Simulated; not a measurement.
Level of theory: DFT PBE, scalar-relativistic, plane waves, PAW. All cells share a 420 eV cutoff and Γ-centred k meshes spaced at most about 0.3 Å⁻¹ (about 0.25 or finer for metals, 2π included). Spin is collinear in cells that carry moments; the others ran without spin or lost their moments.

Temperature and zero-point effects are left out.

Task: Order these relaxed structures of Zr₄VSe by energy, lowest first, with the energy over the lowest of them.
A.
(parallel moments up to 1.3 μB)
Space group P-6m2 (No. 187). a = 3.332 Å, b = 3.332 Å, c = 13.221 Å, α = 90.00°, β = 90.00°, γ = 120.00°
| atom | site | symmetry | x | y | z |
| --- | --- | --- | --- | --- | --- |
| Zr | 2i | 3m. | 0.6667 | 0.3333 | 0.6584 |
| Zr | 2g | 3m. | 0.0000 | 0.0000 | 0.8509 |
| V | 1b | -6m2 | 0.0000 | 0.0000 | 0.5000 |
| Se | 1e | -6m2 | 0.6667 | 0.3333 | 0.0000 |

B.
(parallel moments up to 1.6 μB)
Space group P4/mmm (No. 123). a = 3.493 Å, b = 3.493 Å, c = 10.002 Å, α = 90.00°, β = 90.00°, γ = 90.00°
```
atom  site  symmetry       x       y       z
  Zr    2h       4mm  0.5000  0.5000  0.8446
  Zr    2g       4mm  0.0000  0.0000  0.6552
   V    1a     4/mmm  0.0000  0.0000  0.0000
  Se    1d     4/mmm  0.5000  0.5000  0.5000
```

C.
(no moments)
Space group P4/mcc (No. 124). a = 6.417 Å, b = 6.417 Å, c = 6.035 Å, α = 90.00°, β = 90.00°, γ = 90.00°
```
atom  site  symmetry       x       y       z
  Zr    8m       m.. 0.1618  0.6719  0.0000
   V    2a       422  0.0000  0.0000  0.7500
  Se    2c       422  0.5000  0.5000  0.7500
```

Result: C (0 meV/atom), B (96 meV/atom), A (111 meV/atom). Counting V or Zr atoms around Se (for each partner element, those within 1.25 times its shortest distance or 1.15 times the sum of covalent radii, where it is the nearest in units of that sum or under 1.3; a plus sign parts groups by distance over the sum of covalent radii): C has Se 8; B has Se 8+2; A has Se 6. All come from invented guesses.

For metals, differences of a few meV/atom aren't resolved. No Hubbard U is applied to the 3d shell of V. Another magnetic order may lie lower. Cells relaxed within their symmetry can be saddle points. Some types were kept out of the candidates beforehand, so the set may lack a known form.
